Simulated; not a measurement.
The calculation used DFT PBE, scalar-relativistic, plane waves, PAW. The final run on the 9-atom cell used 420 eV, a Γ-centred 12×12×4 mesh, 0.10 eV smearing and no spin polarisation.

Energies over the elements count from the elements' standard structures at the same level, with no fitted energy shifts.

**Question.** Give a relaxed trial structure of a trigonal metal with formula Pd2PtSe6, with a formation energy near −0.31 eV/atom and about 21 Å³ per atom, in a cell of 9 atoms. Its symmetry should be P-3m1 (No. 164).

**Answer.** Pd2PtSe6, space group P-3m1 (No. 164). Around Pd lie 6 Se at 2.54 Å; Pt has 6 Se at 2.54 Å; Se on its first site is surrounded by 3 Pt at 2.54 Å; Se on its second site has 3 Pd at 2.54 Å; 1 more site not described.

```
Pd Pt Se
1.0
     3.79656    0.00000    0.00000
    -1.89828    3.28791    0.00000
     0.00000    0.00000   15.18707
Pd Pt Se
2 1 6
Cartesian
  0.0000 0.0000 5.1168
  0.0000 0.0000 10.0702
  0.0000 0.0000 0.0000
  0.0000 2.1919 1.2891
  0.0000 2.1919 6.4090
  0.0000 2.1919 11.3537
  1.8983 1.0960 3.8334
  1.8983 1.0960 8.7780
  1.8983 1.0960 13.8979
```

The volume per atom is 21.1 Å³, the density is 7.7 g/cm³ and the formation energy is −0.31 eV/atom. The gap on the 12×12×4 mesh of the 9-atom cell is 0 eV (a metal).

It was reached by relaxing an invented guess, and it needn't be the stable form of this composition. The answer needn't be unique; the calculation gave this one.

Weakly bound directions are ill-defined at this level, which has no dispersion term. Spin–orbit coupling, which can matter for Pt, is left out. The reference form of Se is held partly by dispersion forces, which this level lacks. A structure relaxed within its symmetry needn't be a true minimum.

Wall times with 9 atoms in the input, where recorded: PBE single point (3 runs), 7.1 to 32 s each; PBE cell relaxation (2 runs), 55 s to 9.2 min each. They ran on one thread of Intel Xeon at 2.7 GHz. Launch command: `dft run input.yaml --threads 1 --pin off --max-ram 2560MiB --backend cpu --events-out ev --progress --plain --runs-dir out`. This isn't a like-for-like benchmark. The hosts were shared, and the program was a development build.
